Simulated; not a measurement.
**CsHgBr3 (element-swapped structure): how the settings move a relaxation**

Question: which choices in the input matter for CsHgBr3 (element-swapped structure)?

Program: an electronic-structure code. Level of theory: reference: DFT PBEsol, plane waves, PAW, scalar-relativistic, no spin polarisation. These are calculated values, not measurements.

**1. The starting structure**

Symmetry: Pm-3m, No. 221, cubic system. The conventional cell has a = 5.548 Å, b = 5.548 Å, c = 5.548 Å, α = 90.00°, β = 90.00°, γ = 90.00°. Around Cs (site symmetry m-3m) lie 12 Br at 3.92 Å. Around Hg (site symmetry m-3m) lie 6 Br at 2.77 Å. Br (site symmetry 4/mmm) is surrounded by 2 Hg at 2.77 Å and 4 Cs at 3.92 Å.

Coordinates:

```
Cs Hg Br
1.0
     5.54750    0.00000    0.00000
     0.00000    5.54750    0.00000
     0.00000    0.00000    5.54750
Cs Hg Br
1 1 3
Direct
  0.00000 0.00000 0.00000
  0.50000 0.50000 0.50000
  0.00000 0.50000 0.50000
  0.50000 0.00000 0.50000
  0.50000 0.50000 0.00000
```

**2. Reference**

Input file input.yaml:

```yaml
crystal:
  lattice:
    - [5.547502, 0.0, 0.0]
    - [0.0, 5.547502, 0.0]
    - [0.0, 0.0, 5.547502]
  atoms:
    - { symbol: Cs, position: [0.0, 0.0, 0.0] }
    - { symbol: Hg, position: [0.5, 0.5, 0.5] }
    - { symbol: Br, position: [0.0, 0.5, 0.5] }
    - { symbol: Br, position: [0.5, 0.0, 0.5] }
    - { symbol: Br, position: [0.5, 0.5, 0.0] }
  symmetry: { tolerance: 0.0003 }
kpoints:
  mp_grid: { grid: [3, 3, 3], shift: [0, 0, 0] }
magnetization:
  spin_polarized: false
scf:
  occupations: { method: fermi_dirac }
hamiltonian:
  pseudopotentials: { kind: paw }
  xc: pbesol
basis:
  ecutwfc: 420
output:
  forces: true
  stress: true
  eigenvalues: true
  write_density: true
  write_potential: true
  elf: true
  volumetric_format: npy
relax:
  max_steps: 40
  cell: {}
```

Started as:

```bash
$ dft run input.yaml --threads 1 --pin off --max-ram 2560MiB --backend cpu --events-out ev --progress --plain --runs-dir out
```

Standard output, cut to the lines that bear on the results:

```text
Warning: RAYON_NUM_THREADS=1 ignored (pool sized by the plan → 1); use --threads N
[...]
Pseudopotentials: kind: paw
Pseudopotential: Cs, paw, valence charge 9, recommended cutoff 420 eV (normal), Cs.paw
Pseudopotential: Hg, paw, valence charge 20, recommended cutoff 420 eV (normal), Hg.paw
Pseudopotential: Br, paw, valence charge 7, recommended cutoff 420 eV (normal), Br.paw
Functional definition: PBEsol
[...]
Crystal: 5 atoms, lattice volume = 170.723 Å³
Basis set: ecut = 420 eV, 3287 PW (Γ), exchange–correlation on 80×80×80 points (8 copies of the dense FFT grid, shifted against one another)
Bands: 30, of which v1, the nominal top of the filled ones, is band 25 counted from 1 (24 counted from 0)
Symmetry: 48 space group operations
Space group: Pm-3m (ITA 221), of the structure as read, at distance tolerance 1.7e-3 Å
k-points: 4 of 27
[...]
SCF iter   1: F=—  HF=-27468.287032 eV  |F-HF|=—  |Δ(HF+E_count)|=         —  Δρ=1.83e-3  dr2=6.90e-3  ethr=1.77e-3  ⟨swp⟩=9.0  Hψ=609  notcnv=0
[...]
relax step   1: F+E_penalty+E_count = -27468.28834006 eV  Δ(F+E_penalty+E_count) = +0.000e0 eV  max|allowed force component| = 4.247e-29 eV/Å  Δτ_max = 0.0000 Å  P = -0.102 GPa  Ω = 170.723 Å³  (7 SCF iters, dr2 threshold 1.00e-7 eV, accepted)
[...]
SCF converged after 5 iterations
Free energy (F): -27468.288506 eV
[...]
E sigma→0 (E₀):  -27468.272372 eV
Entropy (-TS):   -0.032269 eV (-6.454 meV/atom)
Fermi energy:    4.096209 eV
[...]
--- Forces (eV/Å), atoms counted from 1 ---
  atom   1  Cs    -0.00000000    -0.00000000    -0.00000000
  atom   2  Hg    -0.00000000     0.00000000     0.00000000
  atom   3  Br     0.00000000     0.00000000    -0.00000000
  atom   4  Br    -0.00000000    -0.00000000     0.00000000
  atom   5  Br     0.00000000     0.00000000     0.00000000
[...]
--- Stress (GPa, compression-positive) ---
       -0.029365      -0.000000       0.000000
       -0.000000      -0.029365      -0.000000
        0.000000      -0.000000      -0.029365
  P = ⅓ Tr σ = -0.0294 GPa (-0.294 kbar)
--- Band table (eV) ---
[...]
--- Relaxed structure (2 steps of the walk, 2 accepted, 1 SCFs on fresh bases) ---
  F+E_penalty+E_count = -27468.28850597 eV   max|allowed force component| = 3.763e-29 eV/Å   (the final SCF, on the basis selected at the relaxed cell)
  cell:  # Å, volume = 170.2835 Å³
    - [5.542735739402146, -3.260037666280477e-35, -1.6049416203226965e-35]
    - [-3.260037666280477e-35, 5.542735739402146, 8.024708101613482e-36]
    - [-1.6049416203226965e-35, 8.024708101613482e-36, 5.542735739402146]
  atoms:
    - { symbol: Cs, position: [-9.040902668459476e-38, 2.0172514079000204e-37, 1.1301128335574345e-38] }
    - { symbol: Hg, position: [0.5, 0.5, 0.5] }
    - { symbol: Br, position: [4.294428767518249e-37, 0.5, 0.5] }
    - { symbol: Br, position: [0.5, -3.0682563431084366e-37, 0.5] }
    - { symbol: Br, position: [0.5, 0.5, 5.650564167787172e-38] }
```

It took 5.5 s on 1 thread of Arm Neoverse V2, shared host; peak memory 0.39 GiB.

**3. Changed: symmetry.detect false, scf.algorithm direct_min, f_tol 0.005, max_displacement 0.5, tolerance left out**

Changes to input.yaml since step 2:

```diff
@@ -11,3 +11,3 @@
     - { symbol: Br, position: [0.5, 0.5, 0.0] }
-  symmetry: { tolerance: 0.0003 }
+  symmetry: { detect: false }
 kpoints:
@@ -18,2 +18,3 @@
   occupations: { method: fermi_dirac }
+  algorithm: direct_min
 hamiltonian:
@@ -34 +35,3 @@
   cell: {}
+  f_tol: 0.005
+  max_displacement: 0.5
```

Started as:

```bash
$ dft run input.yaml --threads 1 --pin off --max-ram 2560MiB --backend cpu --events-out ev --progress --plain --runs-dir out
```

Standard output, cut to the lines that bear on the results:

```text
Warning: RAYON_NUM_THREADS=1 ignored (pool sized by the plan → 1); use --threads N
the start keeps a symmetry that the run doesn't impose, so 5 atoms are moved at random by 1.00e-2 Å, to let the relaxation leave a saddle point. relax.escape_saddle: false keeps them in place
[...]
[... 5 set-up lines as earlier in the session ...]
[...]
Crystal: 5 atoms, lattice volume = 170.723 Å³
Basis set: ecut = 420 eV, 3287 PW (Γ), exchange–correlation on 80×80×80 points (8 copies of the dense FFT grid, shifted against one another)
Bands: 30, of which v1, the nominal top of the filled ones, is band 25 counted from 1 (24 counted from 0)
Symmetry: 1 space group operations
k-points: 14 of 27 (time reversal used)
[...]
WARN: the relaxation ended near the 48 symmetry operations of its rattled start. A stable structure does so, and so can a saddle point along a move or strain that wasn't checked. `relax.random_displacement` or `relax.escape_saddle: true` tries the moves, and a distorted `crystal.lattice` a strain
[...]
--- Stress (GPa, compression-positive) ---
       -0.001224      -0.000030      -0.000002
       -0.000030      -0.000812      -0.000143
       -0.000002      -0.000143      -0.001261
  P = ⅓ Tr σ = -0.0011 GPa (-0.011 kbar)
--- Band table (eV; the first three rows and the last of 14) ---
[...]
--- Relaxed structure (3 steps of the walk, 3 accepted, 1 SCFs on fresh bases) ---
  F+E_penalty+E_count = -27468.28852600 eV   max|allowed force component| = 9.483e-4 eV/Å   (the final SCF, on the basis selected at the relaxed cell)
  cell:  # Å, volume = 170.1141 Å³
    - [5.540923147389097, 1.1914808004552807e-5, 2.938924659514712e-7]
    - [1.1914808004552807e-5, 5.540840563160053, 5.526983799915481e-5]
    - [2.938924659514712e-7, 5.526983799915481e-5, 5.540928373494757]
  atoms:
    - { symbol: Cs, position: [0.00013150527848746106, 0.0002945620140752842, 0.0006182851021294771] }
    - { symbol: Hg, position: [0.5003641311119568, 0.5008985727519718, 0.5006817969901697] }
    - { symbol: Br, position: [0.0002839055311378846, 0.5006829345703826, 0.5007411037855587] }
    - { symbol: Br, position: [0.5000389515165077, 0.0008034012823418104, 0.5008802471400484] }
    - { symbol: Br, position: [0.5002112538630608, 0.5005241117922741, 0.0007272372841212381] }
```

It took 76 s on 1 thread of Arm Neoverse V2, shared host; peak memory 0.45 GiB.

The use of symmetry, solver, convergence setting and walk settings should not change a converged result, yet the energy moves by 0.0 meV/atom, and the final volume goes from 170.28 to 170.11 Å³, which shows how tightly either run is converged.

**4. Changed: occupations.method gaussian, occupations.width 0.3**

Changes to input.yaml since step 2:

```diff
@@ -17,3 +17,3 @@
 scf:
-  occupations: { method: fermi_dirac }
+  occupations: { method: gaussian, width: 0.3 }
 hamiltonian:
```

Started as:

```bash
$ dft run input.yaml --threads 1 --pin off --max-ram 2560MiB --backend cpu --events-out ev --progress --plain --runs-dir out
```

Standard output, cut to the lines that bear on the results:

```text
Warning: RAYON_NUM_THREADS=1 ignored (pool sized by the plan → 1); use --threads N
[...]
[... 5 set-up lines as earlier in the session ...]
[...]
Crystal: 5 atoms, lattice volume = 170.723 Å³
Basis set: ecut = 420 eV, 3287 PW (Γ), exchange–correlation on 80×80×80 points (8 copies of the dense FFT grid, shifted against one another)
Bands: 30, of which v1, the nominal top of the filled ones, is band 25 counted from 1 (24 counted from 0)
[... 2 set-up lines as earlier in the session ...]
k-points: 4 of 27
[...]
  atom   5  Br    -0.00000000     0.00000000     0.00000000
[...]
--- Stress (GPa, compression-positive) ---
       -0.029861      -0.000000       0.000000
       -0.000000      -0.029861       0.000000
       -0.000000       0.000000      -0.029861
  P = ⅓ Tr σ = -0.0299 GPa (-0.299 kbar)
--- Band table (eV) ---
[...]
--- Relaxed structure (2 steps of the walk, 2 accepted, 1 SCFs on fresh bases) ---
  F+E_penalty+E_count = -27468.29103342 eV   max|allowed force component| = 5.640e-30 eV/Å   (the final SCF, on the basis selected at the relaxed cell)
  cell:  # Å, volume = 170.2753 Å³
    - [5.542646812200431, 6.369612055655701e-35, 1.6049416203226965e-35]
    - [4.764670435333005e-35, 5.542646812200431, 0.0]
    - [-1.6049416203226965e-35, 0.0, 5.542646812200431]
  atoms:
    - { symbol: Cs, position: [-1.8081805336918943e-38, 1.8929389962087024e-37, 1.1301128335574345e-38] }
    - { symbol: Hg, position: [0.5, 0.5, 0.5] }
    - { symbol: Br, position: [4.113610714149053e-37, 0.5, 0.5] }
    - { symbol: Br, position: [0.5, -2.344984129631678e-37, 0.5] }
    - { symbol: Br, position: [0.5, 0.5, 5.650564167787138e-38] }
```

Wall time 5.5 s (1 thread of Arm Neoverse V2, shared host); peak memory 0.38 GiB.

Changing the smearing leaves the energy as it was (-0.3 meV/atom).

**5. Changed: pseudopotentials.kind nc, xc r2scan**

Changes to input.yaml since step 2:

```diff
@@ -19,4 +19,4 @@
 hamiltonian:
-  pseudopotentials: { kind: paw }
-  xc: pbesol
+  pseudopotentials: { kind: nc }
+  xc: r2scan
 basis:
@@ -27,6 +27,2 @@
   eigenvalues: true
-  write_density: true
-  write_potential: true
-  elf: true
-  volumetric_format: npy
 relax:
```

Started as:

```bash
$ dft run input.yaml --threads 1 --pin off --max-ram 2560MiB --backend cpu --events-out ev --progress --plain --runs-dir out
```

Standard output, cut to the lines that bear on the results:

```text
Warning: basis.ecutwfc = 420 eV is below the records' recommended 979.61 eV, and the density's cutoff is lower with it unless basis.ecutrho_ratio is high enough to keep the records' density cutoff: compare with a run at a higher cutoff
Warning: RAYON_NUM_THREADS=1 ignored (pool sized by the plan → 1); use --threads N
[...]
Pseudopotentials: kind: nc
Pseudopotential: Cs, nc, valence charge 9, recommended cutoff 550 eV (normal), Cs.nc.paw
Pseudopotential: Hg, nc, valence charge 20, recommended cutoff 979.61 eV (normal), Hg.nc.paw
Pseudopotential: Br, nc, valence charge 7, recommended cutoff 600 eV (normal), Br.nc.paw
Functional definition: r2SCAN
[...]
Crystal: 5 atoms, lattice volume = 170.723 Å³
Basis set: ecut = 420 eV, 3287 PW (Γ), exchange–correlation on 160×160×160 points (64 copies of the dense FFT grid, shifted against one another)
Bands: 30, of which v1, the nominal top of the filled ones, is band 25 counted from 1 (24 counted from 0)
[... 1 set-up line as earlier in the session ...]
[...]
  atom   3  Br     0.00000000    -0.00000000     0.00000000
  atom   4  Br     0.00000000     0.00000000     0.00000000
  atom   5  Br    -0.00000000    -0.00000000     0.00000000
[...]
--- Stress (GPa, compression-positive) ---
        0.019377      -0.000000       0.000000
       -0.000000       0.019377      -0.000000
        0.000000      -0.000000       0.019377
  P = ⅓ Tr σ = 0.0194 GPa (0.194 kbar)
--- Band table (eV) ---
[...]
--- Relaxed structure (10 steps of the walk, 9 accepted, 5 SCFs on fresh bases) ---
  F+E_penalty+E_count = -7114.23875827 eV   max|allowed force component| = 3.522e-29 eV/Å   (the final SCF, on the basis selected at the relaxed cell)
  cell:  # Å, volume = 175.0524 Å³
    - [5.594002813579716, 7.783966858565077e-34, 1.436422750188813e-33]
    - [7.783966858565077e-34, 5.594002813579716, 0.0]
    - [1.436422750188813e-33, 0.0, 5.594002813579716]
  atoms:
    - { symbol: Cs, position: [1.1511714306692076e-46, -1.4734994312565847e-46, 2.104999187509417e-48] }
    - { symbol: Hg, position: [0.5, 0.5, 0.5] }
    - { symbol: Br, position: [-3.542161614990985e-46, 0.5, 0.5] }
    - { symbol: Br, position: [0.5, 5.27069200830181e-48, 0.5] }
    - { symbol: Br, position: [0.5, 0.5, 3.8936836296623106e-47] }
```

Wall time 55 s (1 thread of Arm Neoverse V2, shared host); peak memory 0.56 GiB.

After a change of potentials and functional the difference of the totals has no physical meaning; the final volume goes from 170.28 to 175.05 Å³. The cutoff is far under what these potentials recommend, so these values carry a basis error that can be large.

**6. Changing settings: occupations.method gaussian, occupations.width 0.01, scf.algorithm direct_min**

Changes to input.yaml since step 2:

```diff
@@ -17,3 +17,4 @@
 scf:
-  occupations: { method: fermi_dirac }
+  occupations: { method: gaussian, width: 0.01 }
+  algorithm: direct_min
 hamiltonian:
@@ -27,6 +28,2 @@
   eigenvalues: true
-  write_density: true
-  write_potential: true
-  elf: true
-  volumetric_format: npy
 relax:
```

Started as:

```bash
$ dft run input.yaml --threads 1 --pin off --max-ram 2560MiB --backend cpu --events-out ev --progress --plain --runs-dir out
```

Standard output, cut to the lines that bear on the results:

```text
Warning: RAYON_NUM_THREADS=1 ignored (pool sized by the plan → 1); use --threads N
[...]
[... 5 set-up lines as earlier in the session ...]
[...]
Crystal: 5 atoms, lattice volume = 170.723 Å³
Basis set: ecut = 420 eV, 3287 PW (Γ), exchange–correlation on 80×80×80 points (8 copies of the dense FFT grid, shifted against one another)
Bands: 30, of which v1, the nominal top of the filled ones, is band 25 counted from 1 (24 counted from 0)
[... 2 set-up lines as earlier in the session ...]
k-points: 4 of 27
[...]
  atom   5  Br    -0.00000000     0.00000000     0.00000000
[...]
--- Stress (GPa, compression-positive) ---
       -0.031774       0.000000       0.000000
        0.000000      -0.031774      -0.000000
        0.000000      -0.000000      -0.031774
  P = ⅓ Tr σ = -0.0318 GPa (-0.318 kbar)
--- Band table (eV) ---
[...]
--- Relaxed structure (2 steps of the walk, 2 accepted, 1 SCFs on fresh bases) ---
  F+E_penalty+E_count = -27468.25953210 eV   max|allowed force component| = 2.277e-29 eV/Å   (the final SCF, on the basis selected at the relaxed cell)
  cell:  # Å, volume = 170.2446 Å³
    - [5.542313355687521, -8.024708101613482e-36, 3.209883240645393e-35]
    - [-8.024708101613482e-36, 5.542313355687521, 0.0]
    - [3.209883240645393e-35, 0.0, 5.542313355687521]
  atoms:
    - { symbol: Cs, position: [1.808180533691895e-38, 1.15836565439637e-37, -1.808180533691895e-38] }
    - { symbol: Hg, position: [0.5, 0.5, 0.5] }
    - { symbol: Br, position: [-4.520451334229898e-39, 0.5, 0.5] }
    - { symbol: Br, position: [0.5, 4.802979542619103e-38, 0.5] }
    - { symbol: Br, position: [0.5, 0.5, 2.712270800537805e-38] }
```

Wall time 13 s (1 thread of Arm Neoverse V2, shared host); peak memory 0.39 GiB.

Changing the smearing and solver moves the energy by +2.7 meV/atom (σ→0 values).

**7. Side by side**

```tsv
run	ending	energy change	pressure (GPa)	gap (eV)	force (eV/Å)	cycles	time
reference	converged	0	0.0	0.00	0.00	16	5.5 s
1: symmetry.detect false, scf.algorithm direct_min, f_tol 0.005, max_displacement 0.5, tolerance left out	converged	0.0 meV/atom	0.0	0.00	0.00	21	76 s
2: occupations.method gaussian, occupations.width 0.3	converged	-0.3 meV/atom (σ→0)	0.0	0.00	0.00	-	5.5 s
3: pseudopotentials.kind nc, xc r2scan	converged	not comparable	0.0	0.00	0.00	88	55 s
4: occupations.method gaussian, occupations.width 0.01, scf.algorithm direct_min	converged	+2.7 meV/atom (σ→0)	0.0	0.00	0.00	-	13 s
```

Times don't compare one to one where runs were asked for different outputs or read a saved state (see the inputs); cycles may leave out searches for a lower state.

Run 3 ran under the cutoff that the potentials recommend, as the log warns, so basis error is mixed into its values, and swamps them where the cutoff is far short.

The reference has limits of its own: its mesh is coarse for a cell with so small a gap or none.
